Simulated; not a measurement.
BaPb, 2 atoms in the cell. It takes space group Fm-3m (No. 225, cubic). The conventional cell has a = 7.237 Å, b = 7.237 Å, c = 7.237 Å, α = 90.00°, β = 90.00°, γ = 90.00°. Around Ba (site symmetry m-3m) lie 6 Pb at 3.62 Å. Pb (site symmetry m-3m) is surrounded by 6 Ba at 3.62 Å. The cell was built by a generator and needn't be a form met in nature.

- Program: an electronic-structure code
- Task: relaxation of cell and atoms
- Functional: LDA
- Potentials or basis: built-in PAW
- Cutoff: 420 eV (not typed: the program's choice for these potentials)
- k mesh: 7 × 7 × 7
- Occupations: fermi-dirac, width 0.05 eV
- Spin: no spin polarisation

Potentials or basis: built-in PAW.

Launch:

```bash
$ dft run input.yaml --threads 2 --pin off --max-ram 5632MiB --backend cpu --events-out ev --progress --plain --runs-dir out
```

Hardware: 2 threads of AMD EPYC 7R43 64-Core Processor (Zen 3) (shared host).

**Question.** How long does it take, and how much memory?

**Answer.** Wall time 5.9 s on 2 threads of AMD EPYC 7R43 64-Core Processor (Zen 3) (shared host), peak memory 0.43 GiB. Counts: scf iterations 30, plane waves 1687, k points 20, bands 16, ion steps 5.
